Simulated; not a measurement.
# CuO (P4_2/mmc): notebook

Runs on CuO. Level: PBE. Tasks: single point.

Program: an electronic-structure code. These are calculated values, not measurements. Logs are shortened: lines on timing, memory, paths and dates and some standing lists are left out, and cuts for length are marked.

## (1) The crystal as given

It takes space group P4_2/mmc (No. 131, tetragonal). The conventional cell has a = 3.422 Å, b = 3.422 Å, c = 4.260 Å, α = 90.00°, β = 90.00°, γ = 90.00°. Cu (site symmetry mmm) has 4 O at 2.02 Å as nearest neighbours. O (site symmetry -4m2) is surrounded by 4 Cu at 2.02 Å and 2 O at 2.13 Å.

Measurements of this composition are mostly on another form, of space group No. 15.

## (2) Single point, PBE, 11.72 Å³/atom (volume scaled by 0.94)

The input, input.yaml:

```yaml
crystal:
  lattice:
    - [3.3521935935, 0.0, 0.0]
    - [0.0, 3.3521935935, 0.0]
    - [0.0, 0.0, 4.1734888825]
  atoms:
    - { symbol: Cu, position: [0.0, 0.5, 0.0] }
    - { symbol: Cu, position: [0.5, 0.0, 0.5] }
    - { symbol: O, position: [0.0, 0.0, 0.25] }
    - { symbol: O, position: [0.0, 0.0, 0.75] }
kpoints:
  mp_grid: { grid: [8, 8, 6] }
scf:
  occupations: { method: fermi_dirac, width: 0.05 }
hamiltonian:
  xc: pbe
  pseudopotentials: { kind: all_electron, lapw: { basis_error: 0.001 } }
output:
  forces: true
  stress: true
  eigenvalues: true
```

Potentials or basis: all-electron LAPW, scalar-relativistic.

Launch:

```bash
$ dft run input.yaml --threads 2 --pin off --max-ram 6144MiB --backend cpu --events-out ev --progress --plain --runs-dir out
```

Standard output:

```text
Warning: RAYON_NUM_THREADS=2 ignored (pool sized by the plan → 2); use --threads N
LAPW: plane waves up to 10.602 Å⁻¹, error target 1.0e-3 eV per atom; small_component_spin mean_spin; O in spheres of 0.887 Å, 8 of its electrons in bands, Dirac shells []; Cu in spheres of 1.088 Å, 19 of its electrons in bands, Dirac shells [] (how accurate: hamiltonian.pseudopotentials.lapw.basis_error, Limitations)
Engine: dft, x86_64-unknown-linux-gnu
Pseudopotentials: kind: all_electron
Pseudopotential: Cu, LAPW, valence charge 19, lapw/all_electron/scalar/gaussian/Cu, Koelling and Harmon's equation, gaussian nucleus
Pseudopotential: O, LAPW, valence charge 8, lapw/all_electron/scalar/gaussian/O, Koelling and Harmon's equation, gaussian nucleus
Functional definition: PBE
  parameter kappa = 0.804
  parameter beta = 0.06672455060314922
  exchange = pbe_x(kappa = kappa, mu = beta*pi^2/3)
  correlation = pbe_c(beta = beta)
Crystal: 4 atoms, lattice volume = 46.898 Å³
Basis set: ecut = 428.2814644682465 eV, 943 PW (Γ), exchange–correlation at level 2
Bands: 33, of which v1, the nominal top of the filled ones, is band 27 counted from 1 (26 counted from 0)
Symmetry: 16 space group operations
Space group: P42/mmc (ITA 131), of the structure as read, at distance tolerance 3.6e-5 Å
k-points: 60 of 384
Non-local potential: Cu, projectors of the file, none
Non-local potential: O, projectors of the file, none
Initial density: superposition of atomic densities (chi_scale 0.1, normalization cell, long waves kept (reshape's long-wave potential 0.01 eV rms))
Initial wavefunctions: plane waves of lowest kinetic energy (no species holds an atomic orbital)
Functional: x = pbe(κ = 0.804, μ = 0.2195149727645171), c = pbe(β = 0.06672455060314922)
iter 1 solved again at ethr=2.82e-2 eV; its pass at ethr=1.00e-1 eV (dr2=1.52e1 eV) is discarded
SCF iter   1: F=—  HF=-94167.968666 eV  |F-HF|=—  |Δ(HF+E_count)|=         —  Δρ=1.64e-1  dr2=1.52e1  ethr=2.82e-2  ⟨swp⟩=2.0  Hψ=12366  notcnv=0
preconditioner: auto → LDOS  [metal: Δε(μ)=0.026 eV  Ē_g=11.090 eV  σ=0.050 eV  W_gap=0.13  n_scr=18 (ndim 8)  ℏωp=31.6 eV  f_vac=0.063  D(μ)=3.51/eV (n_scr^D=36)  β→1.0]
SCF iter   2: F=—  HF=-94161.743080 eV  |F-HF|=—  |Δ(HF+E_count)|=    6.23e0  Δρ=5.20e-2  dr2=1.81e0  ethr=2.82e-2  ⟨swp⟩=2.0  Hψ=5940  notcnv=0
SCF iter   3: F=—  HF=-94162.212539 eV  |F-HF|=—  |Δ(HF+E_count)|=   4.69e-1  Δρ=3.26e-2  dr2=5.26e-1  ethr=3.35e-3  ⟨swp⟩=3.0  Hψ=6390  notcnv=0
iter 4 solved again at ethr=1.94e-5 eV; its pass at ethr=9.74e-4 eV (dr2=1.05e-2 eV) is discarded
SCF iter   4: F=—  HF=-94161.171173 eV  |F-HF|=—  |Δ(HF+E_count)|=    1.04e0  Δρ=7.39e-3  dr2=1.04e-2  ethr=1.94e-5  ⟨swp⟩=2.0  Hψ=10334  notcnv=0
SCF iter   5: F=—  HF=-94161.195118 eV  |F-HF|=—  |Δ(HF+E_count)|=         —  Δρ=1.67e-3  dr2=1.62e-3  ethr=1.93e-5  ⟨swp⟩=3.0  Hψ=6261  notcnv=0
the basis was enlarged: its passes take 694.7 KiB over the memory plan, 2 of 2 planned eigensolver slots
SCF iter   6: F=—  HF=-94161.195118 eV  |F-HF|=—  |Δ(HF+E_count)|=   4.28e-7  Δρ=3.47e-4  dr2=5.63e-5  ethr=3.00e-6  ⟨swp⟩=2.0  Hψ=5725  notcnv=0
SCF iter   7: F=—  HF=-94161.195131 eV  |F-HF|=—  |Δ(HF+E_count)|=   1.31e-5  Δρ=3.82e-5  dr2=5.07e-7  ethr=1.04e-7  ⟨swp⟩=2.0  Hψ=5727  notcnv=0
SCF iter   8: F=-94161.195133 eV  HF=-94161.195133 eV  |F-HF|=5.65e-9  |Δ(HF+E_count)|=   2.19e-6  Δρ=5.76e-6  dr2=8.95e-9  ethr=9.39e-10  ⟨swp⟩=3.0  Hψ=5909  notcnv=0
SCF 1 converged in 8 iterations: F = -94161.195133 eV  dr2 = 8.95e-9
SCF converged after 8 iterations
Free energy (F): -94161.195133 eV
Harris-Foulkes:  -94161.195133 eV  (|F-HF|=5.65e-9)
Internal energy: -94161.176661 eV  (E = F + TS)
E sigma→0 (E₀):  -94161.185897 eV
Entropy (-TS):   -0.018472 eV (-4.618 meV/atom)
Fermi energy:    10.325188 eV
--- Per-component energies (eV) ---
  E_band       = -2944.693103
  E_kinetic    = 95706.951451
  E_xc         = -4142.955902
  E_electrostatic = -185725.172210  (all electrons and nuclei)
  E_smearing   = -0.018472  (= −TS)
  E_closure    = 0.000000  (closes the sum)
  E_atoms      = -94142.871920  (free atoms, spherical and without spin; not in F)
  Σ components = -94161.195133   (vs F -94161.195133, Δ=0.00e0)
  Basis errors (estimates in eV, not in F): energy 4.5e-4 per atom: plane waves 4.1e-4 (2.4e-4 summed), levels above the bands 6.5e-82, relativity 1.3e-7, radial functions 3.9e-5, core shells 4.1e-9; eigenvalues (radial functions only) 5.1e-6; not estimated: angular momenta, meshes, grids; target (lapw.basis_error) 1.0e-3; muffin-tin radii O 0.887 Å, Cu 1.088 Å
--- Forces (eV/Å), atoms counted from 1 ---
  atom   1  Cu    -0.00000000    -0.00000000    -0.00000000
  atom   2  Cu    -0.00000000    -0.00000000     0.00000000
  atom   3  O     -0.00000000     0.00000000    -0.00000000
  atom   4  O      0.00000000     0.00000000     0.00000000
  max |Σ_I F_I| component: 6.94e-18 eV/Å
--- Stress (GPa, compression-positive) ---
       -8.691060       0.000000      -0.000000
        0.000000      -8.691060      -0.000000
       -0.000000      -0.000000      33.369816
  P = ⅓ Tr σ = 5.3292 GPa (53.292 kbar)
--- Band table (eV; the first three rows and the last of 60) ---
  k-point 0: bands = ["-496.7662", "-496.7662", "-102.3869", "-102.3862", "-59.8901", "-59.8901", "-59.7890", "-59.7823", "-59.6302", "-59.6302", "-10.3561", "-7.2464", "1.7813", "4.6249", "4.6249", "5.1887", "5.1887", "6.2925", "7.2571", "7.5477", "7.7671", "7.8815", "7.8815", "7.9054", "8.9856", "10.7427", "10.8731", "11.0388", "11.0388", "16.4695", "17.8450", "19.9802", "21.8111"]
  k-point 1: bands = ["-496.7662", "-496.7662", "-102.3868", "-102.3863", "-59.8901", "-59.8901", "-59.7885", "-59.7827", "-59.6302", "-59.6302", "-10.2067", "-7.5602", "2.3234", "4.4908", "4.4908", "5.3484", "5.3484", "6.4101", "7.2738", "7.5715", "7.6748", "7.8813", "7.9539", "7.9539", "8.9123", "9.7923", "10.8658", "10.8658", "11.4742", "15.0954", "18.7023", "21.1663", "21.9458"]
  k-point 2: bands = ["-496.7662", "-496.7662", "-102.3867", "-102.3864", "-59.8901", "-59.8901", "-59.7873", "-59.7840", "-59.6302", "-59.6302", "-9.7721", "-8.2907", "3.7021", "4.3183", "4.3183", "5.5684", "5.5684", "6.6090", "7.1873", "7.2801", "7.6366", "7.8155", "8.1392", "8.1392", "8.7169", "8.8023", "10.4882", "10.4882", "11.9710", "13.5934", "19.4005", "21.5689", "22.2657"]
  k-point 59: bands = ["-496.7662", "-496.7662", "-102.3864", "-102.3864", "-59.8925", "-59.8925", "-59.7853", "-59.7853", "-59.6315", "-59.6315", "-8.7370", "-8.7370", "4.1597", "4.1597", "4.4046", "4.4046", "5.8931", "5.8931", "7.3608", "7.3608", "7.6440", "7.6440", "8.3964", "8.3964", "8.5971", "8.5971", "9.1441", "9.1441", "13.7125", "13.7125", "19.0910", "19.0910", "19.5524"]
```

It took 66 s on 2 threads of AMD EPYC (Zen 3), shared host; peak memory 0.6 GiB.

What came out:

| Quantity | Value |
| --- | --- |
| Free energy | -94161.1951 eV |
| Pressure | 5.3 GPa |
| Band gap on the k mesh | none (metal or under the smearing width) |

Caveat: the run has no spin polarisation; semilocal functionals often make such compounds metallic where correlation or magnetic order opens a gap, which also shifts bond lengths.

## (3) Single point, PBE, 11.97 Å³/atom (volume scaled by 0.96)

input.yaml: that of step 2 with these lines changed.

```diff
@@ -2,5 +2,5 @@
   lattice:
-    - [3.3521935935, 0.0, 0.0]
-    - [0.0, 3.3521935935, 0.0]
-    - [0.0, 0.0, 4.1734888825]
+    - [3.3758013685, 0.0, 0.0]
+    - [0.0, 3.3758013685, 0.0]
+    - [0.0, 0.0, 4.2028806177]
   atoms:
```

Potentials or basis: all-electron LAPW, scalar-relativistic.

Launch:

```bash
$ dft run input.yaml --threads 2 --pin off --max-ram 6144MiB --backend cpu --events-out ev --progress --plain --runs-dir out
```

It took 59 s on 2 threads of AMD EPYC (Zen 3), shared host; peak memory 0.6 GiB.

It converged, with:

```
Free energy            : -94161.2187 eV
Pressure               : 2.3 GPa
Band gap on the k mesh : none (metal or under the smearing width)
```

Caveat: the run has no spin polarisation; semilocal functionals often make such compounds metallic where correlation or magnetic order opens a gap, which also shifts bond lengths.

## (4) Single point, PBE, 12.22 Å³/atom (volume scaled by 0.98)

input.yaml: that of step 3 with these lines changed.

```diff
@@ -2,5 +2,5 @@
   lattice:
-    - [3.3758013685, 0.0, 0.0]
-    - [0.0, 3.3758013685, 0.0]
-    - [0.0, 0.0, 4.2028806177]
+    - [3.3990834929, 0.0, 0.0]
+    - [0.0, 3.3990834929, 0.0]
+    - [0.0, 0.0, 4.2318669172]
   atoms:
```

Launch:

```bash
$ dft run input.yaml --threads 2 --pin off --max-ram 6144MiB --backend cpu --events-out ev --progress --plain --runs-dir out
```

Wall time 63 s (2 threads of AMD EPYC (Zen 3), shared host); peak memory 0.6 GiB.

The run converged. Its results:

* Free energy: -94161.2246 eV
* Pressure: -0.4 GPa
* Band gap on the k mesh: none (metal or under the smearing width)

Caveat: the run has no spin polarisation; semilocal functionals often make such compounds metallic where correlation or magnetic order opens a gap, which also shifts bond lengths.

## (5) Single point, PBE, 12.47 Å³/atom

input.yaml: that of step 4 with these lines changed.

```diff
@@ -2,5 +2,5 @@
   lattice:
-    - [3.3990834929, 0.0, 0.0]
-    - [0.0, 3.3990834929, 0.0]
-    - [0.0, 0.0, 4.2318669172]
+    - [3.42205097, 0.0, 0.0]
+    - [0.0, 3.42205097, 0.0]
+    - [0.0, 0.0, 4.26046148]
   atoms:
```

Launch:

```bash
$ dft run input.yaml --threads 2 --pin off --max-ram 6144MiB --backend cpu --events-out ev --progress --plain --runs-dir out
```

Wall time 64 s (2 threads of AMD EPYC (Zen 3), shared host); peak memory 0.6 GiB.

Results (log left out):

| Item | Value |
| --- | --- |
| Free energy | -94161.2146 eV |
| Pressure | -2.8 GPa |
| Band gap on the k mesh | none (metal or under the smearing width) |

Caveat: the run has no spin polarisation; semilocal functionals often make such compounds metallic where correlation or magnetic order opens a gap, which also shifts bond lengths.

## (6) Single point, PBE, 12.72 Å³/atom (volume scaled by 1.02)

input.yaml: that of step 5 with these lines changed.

```diff
@@ -2,5 +2,5 @@
   lattice:
-    - [3.42205097, 0.0, 0.0]
-    - [0.0, 3.42205097, 0.0]
-    - [0.0, 0.0, 4.26046148]
+    - [3.4447142197, 0.0, 0.0]
+    - [0.0, 3.4447142197, 0.0]
+    - [0.0, 0.0, 4.288677279]
   atoms:
```

Potentials or basis: all-electron LAPW, scalar-relativistic.

Launch:

```bash
$ dft run input.yaml --threads 2 --pin off --max-ram 6144MiB --backend cpu --events-out ev --progress --plain --runs-dir out
```

Run time: 67 s. Hardware: 2 threads of AMD EPYC (Zen 3), shared host; peak memory 0.6 GiB.

The run converged. Its results:

```
Free energy            : -94161.1905 eV
Pressure               : -4.9 GPa
Band gap on the k mesh : none (metal or under the smearing width)
```

Caveat: the run has no spin polarisation; semilocal functionals often make such compounds metallic where correlation or magnetic order opens a gap, which also shifts bond lengths.

## (7) Single point, PBE, 12.97 Å³/atom (volume scaled by 1.04)

input.yaml: that of step 6 with these lines changed.

```diff
@@ -2,5 +2,5 @@
   lattice:
-    - [3.4447142197, 0.0, 0.0]
-    - [0.0, 3.4447142197, 0.0]
-    - [0.0, 0.0, 4.288677279]
+    - [3.4670831206, 0.0, 0.0]
+    - [0.0, 3.4670831206, 0.0]
+    - [0.0, 0.0, 4.3165266131]
   atoms:
```

Launch:

```bash
$ dft run input.yaml --threads 2 --pin off --max-ram 6144MiB --backend cpu --events-out ev --progress --plain --runs-dir out
```

Wall time 64 s (2 threads of AMD EPYC (Zen 3), shared host); peak memory 0.6 GiB.

It converged, with:

| Quantity | Value |
| --- | --- |
| Free energy | -94161.1539 eV |
| Pressure | -6.8 GPa |
| Band gap on the k mesh | none (metal or under the smearing width) |

Caveat: the run has no spin polarisation; semilocal functionals often make such compounds metallic where correlation or magnetic order opens a gap, which also shifts bond lengths.

## (8) Single point, PBE, 13.22 Å³/atom (volume scaled by 1.06)

input.yaml: that of step 7 with these lines changed.

```diff
@@ -2,5 +2,5 @@
   lattice:
-    - [3.4670831206, 0.0, 0.0]
-    - [0.0, 3.4670831206, 0.0]
-    - [0.0, 0.0, 4.3165266131]
+    - [3.489167048, 0.0, 0.0]
+    - [0.0, 3.489167048, 0.0]
+    - [0.0, 0.0, 4.3440211544]
   atoms:
```

Launch:

```bash
$ dft run input.yaml --threads 2 --pin off --max-ram 6144MiB --backend cpu --events-out ev --progress --plain --runs-dir out
```

It took 53 s on 2 threads of AMD EPYC (Zen 3), shared host; peak memory 0.6 GiB.

The run converged. Its results:

```
Free energy            : -94161.1062 eV
Pressure               : -8.5 GPa
Band gap on the k mesh : none (metal or under the smearing width)
```

Caveat: the run has no spin polarisation; semilocal functionals often make such compounds metallic where correlation or magnetic order opens a gap, which also shifts bond lengths.
